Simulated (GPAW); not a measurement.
Crystal: CsRe.

```xyz
2
Lattice="0.0000 3.4223 3.4223 3.4223 0.0000 3.4223 3.4223 3.4223 0.0000" Properties=species:S:1:pos:R:3 pbc="T T T"
Cs    1.7112    1.7112    1.7112
Re    3.4223    3.4223    3.4223
```

The cell was built by a generator and needn't be a form met in nature.

Base run:

```yaml
Program: GPAW 26.7.0
Functional: r2SCAN
Potentials_or_basis: GPAW PAW data sets (gpaw-data 1.2.1)
Cutoff: 600 eV
Basis: pw
k_mesh: 7 × 7 × 7
Occupations: fermi-dirac, width 0.05 eV
Spin: no spin polarisation
```

Its results: pressure -1.5 GPa.

Question: After a change of settings the same cell gave: pressure -4.1 GPa. Which change was it?
A. functional from r2SCAN to PBEsol; potentials or basis from GPAW PAW data sets (gpaw-data 1.2.1) to PAW data sets generated in the run's folder for this functional
B. functional from r2SCAN to revPBE; potentials or basis from GPAW PAW data sets (gpaw-data 1.2.1) to the program's PAW data sets (release 1.2.1) made for this functional
C. functional from r2SCAN to BLYP; potentials or basis from GPAW PAW data sets (gpaw-data 1.2.1) to PAW data sets generated in the run's folder for this functional
D. functional from r2SCAN to LDA; potentials or basis from GPAW PAW data sets (gpaw-data 1.2.1) to the program's PAW data sets (release 1.2.1) made for this functional

Answer: D.

Caveats: the PAW data sets were made with another functional, which shifts forces and pressure a little (some runs).

Timing: 7 timed runs behind this (inputs of 2 atoms) took 23 s to 5.4 min of wall time each (median 1.7 min), on one thread of Arm Neoverse V2. For example: PBE single point, 23 s; revPBE band structure, 1.7 min; LDA band structure, 1.7 min; PBEsol band structure, 1.7 min; BLYP band structure, 1.9 min; r2SCAN band structure, 5.4 min. This isn't a like-for-like benchmark. The hosts were shared, so the times are rough.
